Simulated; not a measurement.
Theory: DFT PBE, scalar-relativistic, plane waves, PAW. Settings: cutoff 420 eV, Γ-centred meshes spaced at most about 0.3 Å⁻¹, and about 0.25 Å⁻¹ or finer for metals (2π included), Gaussian smearing. Collinear spin in cells that started with moments and kept them past the coarse steps, no spin elsewhere.

All energies are static (0 K, no zero-point motion). All come from trial cells, and lower structures may exist.

Problem. Order these relaxed structures of MgTiCd by energy, lowest first, with the energy over the lowest of them.
A.

Space group P4/mmm (No. 123). a = 3.973 Å, b = 3.973 Å, c = 5.715 Å, α = 90.00°, β = 90.00°, γ = 90.00°
```
atom  site  symmetry       x       y       z
  Mg    1d     4/mmm  0.5000  0.5000  0.5000
  Ti    1b     4/mmm  0.0000  0.0000  0.5000
  Cd    1a     4/mmm  0.0000  0.0000  0.0000
```

B.

Space group P-6m2 (No. 187). a = 4.951 Å, b = 4.951 Å, c = 2.830 Å, α = 90.00°, β = 90.00°, γ = 120.00°
```tsv
atom	site	symmetry	x	y	z
Mg	1b	-6m2	0.0000	0.0000	0.5000
Ti	1f	-6m2	0.6667	0.3333	0.5000
Cd	1c	-6m2	0.3333	0.6667	0.0000
```

C.

Space group P6_3/mmc (No. 194). a = 4.799 Å, b = 4.799 Å, c = 5.898 Å, α = 90.00°, β = 90.00°, γ = 120.00°
| atom | site | symmetry | x | y | z |
| --- | --- | --- | --- | --- | --- |
| Mg | 2a | -3m. | 0.0000 | 0.0000 | 0.5000 |
| Ti | 2d | -6m2 | 0.3333 | 0.6667 | 0.7500 |
| Cd | 2c | -6m2 | 0.6667 | 0.3333 | 0.7500 |

Solution. C (0 meV/atom), B (208 meV/atom), A (820 meV/atom). Forms: C P6_3/mmc, no spin; B P-6m2, moments up to 0.9 μB; A P4/mmm, moments up to 1.6 μB. Counting all near atoms (those within 1.25 times the shortest distance at each site; a plus sign parts nearer from farther groups): C has Mg 14, Ti 11, Cd 11; B has Mg 5+6, Ti 5+6, Cd 2+12; A has Mg 4, Ti 6, Cd 2. Even the lowest lies +0.09 eV/atom against the elements.

Another magnetic order may lie lower. Cells relaxed within their symmetry can be saddle points. Some candidate types were left out of the draw beforehand, so a known form may be missing.

Cost: 3 of the runs behind this (PBE cell relaxation; inputs of 3 to 6 atoms) took 1.9 to 6.6 min of wall time each, on one thread of Arm Neoverse V1. Launch command: `dft run input.yaml --threads 1 --pin off --max-ram 2560MiB --backend cpu --events-out ev --progress --plain --runs-dir out`. The hosts were shared with other jobs. The program was a development build.
